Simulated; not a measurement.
All numbers below come from DFT PBE, scalar-relativistic, plane waves, PAW. Settings: cutoff 420 eV, Γ-centred meshes spaced at most about 0.3 Å⁻¹, and about 0.25 Å⁻¹ or finer for metals (2π included), Gaussian smearing. Spin is collinear.

All energies are static (0 K, no zero-point motion).

Compare these two cells of MnGe5, each relaxed at this level.

A. (parallel moments up to 2.3 μB)

```
Mn Ge
1.0
     4.33591    0.00000    0.00000
     0.00000    4.33591    0.00000
     0.00000    0.00000    6.11835
Mn Ge
1 5
Direct
  0.00000 0.00000 0.00000
  0.00000 0.50000 0.77694
  0.50000 0.50000 0.50000
  0.50000 0.00000 0.77694
  0.00000 0.50000 0.22306
  0.50000 0.00000 0.22306
```

B. (parallel moments up to 1.1 μB)

```
Mn Ge
1.0
    -3.19589    3.19589    5.01030
     3.19589   -3.19589    5.01030
     3.19589    3.19589   -5.01030
Mn Ge
2 10
Direct
  0.75000 0.75000 0.00000
  0.25000 0.25000 0.00000
  0.00472 0.20762 0.50000
  0.99528 0.79238 0.50000
  0.20762 0.70762 0.20290
  0.79238 0.29238 0.79710
  0.49528 0.99528 0.20290
  0.50472 0.00472 0.79710
  0.70762 0.50472 0.50000
  0.29238 0.49528 0.50000
  0.00000 0.00000 0.00000
  0.50000 0.50000 0.00000
```

Question: Which is lower in energy, and by how much?

Answer: B is lower, by 60 meV/atom. A has space group P4/mmm (No. 123), 19.2 Å³/atom and no gap on its mesh; B has space group I4/mcm (No. 140), 17.1 Å³/atom and no gap. Counting Ge atoms around Mn (those within 1.25 times the shortest such distance or 1.15 times the sum of covalent radii, 1.27 where that leaves under three), A has Mn 8 and B has Mn 10. The denser one is the lower, and pressure would at first widen the difference. Even the lower one lies +0.13 eV/atom against the reference forms of the elements (uncorrected), so neither is stable at this level. Both come from invented guesses.

Another magnetic order may lie lower. Cells relaxed within their symmetry can be saddle points.
